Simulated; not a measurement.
Computed with an electronic-structure code, DFT PBE, scalar-relativistic, plane waves, PAW. Settings: cutoff 420 eV, Γ-centred meshes spaced at most about 0.3 Å⁻¹, and about 0.25 Å⁻¹ or finer for metals (2π included), Gaussian smearing. No spin polarisation.

Each guess is relaxed in cell and atoms at zero pressure, on a coarse mesh first where it starts far from rest and then on a converged one. The steps can't lower the symmetry of the start, but it can rise. Energies are static (0 K, no zero-point motion).

Two unrelaxed guesses for Sn4P:

A.

```
CELL_PARAMETERS angstrom
4.90460 0.00000 0.00000
0.00000 4.90460 0.00000
0.00000 0.00000 4.90460
ATOMIC_POSITIONS crystal
Sn 0.00000 0.50000 0.50000
Sn 0.50000 0.50000 0.00000
Sn 0.50000 0.00000 0.50000
Sn 0.00000 0.00000 0.00000
P 0.50000 0.50000 0.50000
```

B.

```
CELL_PARAMETERS angstrom
-3.16398 3.16398 3.16398
3.16398 -3.16398 3.16398
3.16398 3.16398 -3.16398
ATOMIC_POSITIONS crystal
Sn 0.00000 0.00000 0.50000
Sn 0.50000 0.00000 0.00000
Sn 0.50000 0.50000 0.50000
Sn 0.00000 0.50000 0.00000
P 0.00000 0.00000 0.00000
```

Question: Where do they end, and which end is lower?

Answer: B ends lower, by 104 meV/atom. A: Pm-3m at 23.6 Å³/atom → Pm-3m at 29.5 Å³/atom; B: Im-3m at 25.3 Å³/atom → Im-3m at 29.0 Å³/atom. Counting Sn atoms around P (those within 1.25 times the shortest such distance or 1.15 times the sum of covalent radii, 1.27 where that leaves under three), the end of A has P 6 and the end of B has P 8. End of A. Conventional cell: a = 5.284 Å. Sn on a site of symmetry 4/mmm is surrounded by 2 P at 2.64 Å and 12 Sn at 3.74 Å; Sn on a site of symmetry m-3m is surrounded by 12 Sn at 3.74 Å; P has 6 Sn at 2.64 Å. End of B. Conventional cell: a = 6.616 Å. Sn has 2 P at 2.86 Å and 6 Sn at 3.31 Å; P has 8 Sn at 2.86 Å.

Ends held by symmetry can be saddle points. Neither end is the lowest form computed: that has space group P-3m1 (No. 164) and lies 188 meV/atom below the better end. Even the lowest of the cells shown lies +0.24 eV/atom against the elements. Some candidate types were left out of the draw beforehand, so a known form may be missing.
